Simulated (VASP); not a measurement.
# TiCo: energy and pressure at two fixed cells

TiCo, R3m (no. 160), 2 atoms in the cell. PW91, Barth-Hedin spin interpolation; PAW potentials Co, Ti_sv (PBE set).

The cell is changed on purpose: last atom moved by 0.05 Å along a1+a2+a3.

Second cell: the displaced cell, volume scaled by 1.03.

## Input

INCAR:
```
PREC = Accurate
ENCUT = 520
EDIFF = 1E-7
ISMEAR = 1
SIGMA = 0.1
LREAL = False
LASPH = True
GGA_COMPAT = False
ALGO = Normal
NELM = 150
ISIF = 2
LWAVE = False
LCHARG = False
ISPIN = 2
MAGMOM = 2 1
LORBIT = 11
LMAXMIX = 4
GGA = 91
VOSKOWN = 0
NBANDS = 22
KPAR = 2
```

KPOINTS:
```
k-points
0
Gamma
  10 10 10
```

POSCAR.step1:
```
TiCo
1.0
    3.0156783683      0.0000000000      0.0000000000
    0.0000000000      3.0156783683      0.0000000000
    0.0000000000      0.0000000000      3.0156783683
Co Ti
1 1
Direct
    0.5000000000      0.5000000000      0.5000000000
    0.0096672600      0.0096672600      0.0096672600
```

POSCAR.step2:
```
TiCo
1.0
    2.9861109900      0.0000000000      0.0000000000
    0.0000000000      2.9861109900      0.0000000000
    0.0000000000      0.0000000000      2.9861109900
Co Ti
1 1
Direct
    0.5000000000      0.5000000000      0.5000000000
    0.0096672600      0.0096672600      0.0096672600
```

Commands (each step's output is kept before the next begins):
```
cat potpaw_PBE.64/Co/POTCAR potpaw_PBE.64/Ti_sv/POTCAR > POTCAR
cp POSCAR.step1 POSCAR
mpirun -np 2 vasp_std > vasp.out
rm WAVECAR CHG
cp POSCAR.step2 POSCAR
mpirun -np 2 vasp_std > vasp.out
```

## Result

- Energy of the cell in POSCAR.step1 less that of the cell in POSCAR.step2 (eV/atom): 0.0125
- Pressure on the cell in POSCAR.step2 (GPa): -2.7
- Gap of the cell in POSCAR.step2 on the mesh (eV): 0.00
- Moment (μB/cell): 0.29

POSCAR.step1 is the displaced cell, volume scaled by 1.03; POSCAR.step2 is the given cell with its last atom moved by 0.05 A along a1+a2+a3, and the other values belong to it.

VASP 6.6.1 took 146 s on 2 cores (AMD EPYC 9R45 (Zen 5)), a shared host.
